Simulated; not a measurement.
# Two states of KVF$_{3}$

```yaml
crystal:
  lattice:
    - [8.19216, -0.01325, 0.01938]
    - [-0.00663, 4.12124, -0.00235]
    - [0.00969, -0.00235, 4.10183]
  atoms:
    - { symbol: V, position: [0.23079, 0.48948, 0.54231] }
    - { symbol: V, position: [0.75452, 0.49769, 0.47552] }
    - { symbol: F, position: [0.25404, 0.52178, 0.98619] }
    - { symbol: F, position: [0.74942, 0.52094, 0.96540] }
    - { symbol: F, position: [0.00815, 0.51084, 0.52621] }
    - { symbol: F, position: [0.50300, 0.50120, 0.50472] }
    - { symbol: F, position: [0.24332, 0.01098, 0.50943] }
    - { symbol: F, position: [0.75495, 0.01301, 0.50455] }
    - { symbol: K, position: [0.99408, 0.99136, 0.99530] }
    - { symbol: K, position: [0.49054, 0.99456, 0.03313] }
```

The numbers come from plane-wave PAW DFT: PBE, with U_eff = 5.26 eV on V d, V = 0.69 eV between V d and F p within 2.193 Å (all-electron-ortho-atomic projectors), 420 eV, 3×5×5 (shifted by 0.5, 0, 0.5 steps) k points, fermi-dirac occupations (width 0.1 eV). Nothing was relaxed.

State A: V1 up, V2 up (collinear spin). State B: V1 up, V2 down (collinear spin).

Which state is lower, and how do they differ?

State B is lower by 2.1 meV an atom at zero smearing.

```tsv
state	free energy (meV/atom)	largest moment in a small sphere (μB)	net moment (μB/cell)	gap on mesh (eV)	pressure (GPa)	largest force (eV/Å)
A	2.1	2.19	6.00	3.13	10.4	5.73
B	0.0	2.18	0.00	3.31	10.2	5.70
```

Origin: a strained cell with displaced atoms, so it need not be a known compound. Caveats: an odd or shifted mesh can miss the band edges, so this level's true gap may be smaller; atoms or cell far from equilibrium.

Timing: of two timed runs behind this (inputs of 10 atoms), the shorter needed 64 s of wall time and the longer 68 s, on 2 threads (processor not recorded). The program was a development build.
